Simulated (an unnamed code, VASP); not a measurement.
# TiAl (an interface model): VASP beside the unnamed code

```
Ti Al
1.0
     2.89807    0.00000    0.00000
    -1.44904    2.50980    0.00000
     0.00000    0.00000   28.43426
Ti Al
4 4
Direct
  0.33333 0.66667 0.21101
  0.66667 0.33333 0.28583
  0.33333 0.66667 0.36860
  0.66667 0.33333 0.44574
  0.66667 0.33333 0.54268
  0.33333 0.66667 0.62521
  0.00000 0.00000 0.70842
  0.66667 0.33333 0.79172
```

The cell was built by a generator and needn't be a form met in nature.

Alike in both runs: functional PBEsol; k mesh 10 × 10 × 1; occupations methfessel-paxton of order 1, width 0.1 eV; no spin polarisation.

The unnamed code relaxed the structure, and its values are those at the end. VASP's run is a single point on that final structure, the one shown.

|  | VASP | unnamed code |
| --- | --- | --- |
| version | VASP 6.6.1 | unnamed code |
| potentials or method | VASP PAW PBE potentials, release 64 (Ti_sv, Al) | scalar-relativistic, plane waves, PAW |
| plane-wave cutoff (eV) | 520 | 420 |
| valence electrons in the cell | 60 | 60 |

|  | VASP | unnamed code | unnamed code less VASP |
| --- | --- | --- | --- |
| gap on the k mesh at the Fermi level (eV) | none | none | - |
| rms of the force components (eV/Å) | 0.018 | 0.018 | 0.0000 |

A gap of «none» marks a metal or a gap that the smearing closes. The unnamed code warned: «pseudo_functional_mismatch».

Caveats: the PAW data sets were made with another functional, which shifts forces and pressure a little (VASP).

Run times:

- unnamed code: 7.3 s of wall time on 2 threads of an AMD EPYC 9R45 (Zen 5), started by `dft run input.yaml --threads 2 --pin off --max-ram 5120MiB --backend cpu --events-out ev --progress --plain --runs-dir out`.

Each time is that of a single run on a host shared with other jobs, which can slow it. The unnamed code's time covers its whole relaxation, of 3 steps. The unnamed code was a development build. These times show the scale of the cost.
